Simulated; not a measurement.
The calculation used DFT PBE, scalar-relativistic, plane waves, PAW. Cutoff 420 eV, Γ-centred meshes of about 0.25 Å⁻¹ or finer for metals and 0.3 Å⁻¹ for insulators (2π included), Gaussian smearing. No spin polarisation.

These are static total energies at zero pressure.

Compare these two cells of GaSb5P, each relaxed at this level.

A.

```cif
data_structure
_symmetry_space_group_name_H-M 'P-3m1'
_symmetry_Int_Tables_number 164
_cell_length_a 4.2654
_cell_length_b 4.2654
_cell_length_c 24.9486
_cell_angle_alpha 90.000
_cell_angle_beta 90.000
_cell_angle_gamma 120.000
_cell_volume 393.10
loop_
_atom_site_label
_atom_site_type_symbol
_atom_site_symmetry_multiplicity
_atom_site_Wyckoff_symbol
_atom_site_fract_x
_atom_site_fract_y
_atom_site_fract_z
_atom_site_occupancy
Ga1 Ga 2 d 0.66667 0.33333 0.96334 1
Sb1 Sb 2 d 0.33333 0.66667 0.91732 1
Sb2 Sb 2 d 0.66667 0.33333 0.78446 1
Sb3 Sb 2 d 0.66667 0.33333 0.30885 1
Sb4 Sb 2 c 0.00000 0.00000 0.37199 1
Sb5 Sb 2 d 0.33333 0.66667 0.46844 1
P1 P 2 c 0.00000 0.00000 0.83292 1
```

B.

```cif
data_structure
_symmetry_space_group_name_H-M 'P-3m1'
_symmetry_Int_Tables_number 164
_cell_length_a 4.2384
_cell_length_b 4.2384
_cell_length_c 26.3452
_cell_angle_alpha 90.000
_cell_angle_beta 90.000
_cell_angle_gamma 120.000
_cell_volume 409.87
loop_
_atom_site_label
_atom_site_type_symbol
_atom_site_symmetry_multiplicity
_atom_site_Wyckoff_symbol
_atom_site_fract_x
_atom_site_fract_y
_atom_site_fract_z
_atom_site_occupancy
Ga1 Ga 2 d 0.33333 0.66667 0.03909 1
Sb1 Sb 2 c 0.00000 0.00000 0.83819 1
Sb2 Sb 2 d 0.66667 0.33333 0.77818 1
Sb3 Sb 2 d 0.33333 0.66667 0.68350 1
Sb4 Sb 2 c 0.00000 0.00000 0.62361 1
Sb5 Sb 2 d 0.33333 0.66667 0.47002 1
P1 P 2 d 0.66667 0.33333 0.05693 1
```

**Question.** Which form is favoured at zero pressure, and by what margin per atom?

**Answer.** B is lower, by 81 meV/atom. A has space group P-3m1 (No. 164), 28.1 Å³/atom and no gap on its mesh; B has space group P-3m1 (No. 164), 29.3 Å³/atom and no gap. A and B both hold Sb–Sb nets. In A, around Ga lie 3 Sb at 2.72 Å, 1 Sb at 2.98 Å and 3 Ga at 3.07 Å; Sb on its first site has 3 Ga at 2.72 Å, 1 Ga at 2.98 Å and 3 P at 3.24 Å; P is surrounded by 3 Sb at 2.74 Å and 3 Sb at 3.24 Å; 4 more sites not described. In B, Ga has 4 P at 2.49–2.53 Å and 3 Ga at 3.20 Å; Sb on its first site has 3 Sb at 2.91 Å; P is surrounded by 4 Ga at 2.49–2.53 Å; 4 more sites not described. Both come from trial cells of a structure search.

No dispersion correction is applied, so the spacing and binding between layers, chains or molecules are poorly described (P-3m1 at 28.1 Å³/atom, P-3m1 at 29.3 Å³/atom), and this can change margins and order among such cells. Spin–orbit coupling, which can matter for Sb, is left out. Cells relaxed within their symmetry can be saddle points.

Cost: of two of the runs behind this (PBE cell relaxation; inputs of 14 atoms), the shorter took 19 min of wall time and the longer 20 min, on one thread of Arm Neoverse V2. Launch command: `dft run input.yaml --threads 1 --pin off --max-ram 2560MiB --backend cpu --events-out ev --progress --plain --runs-dir out`. The hosts were shared with other jobs. The program was a development build.
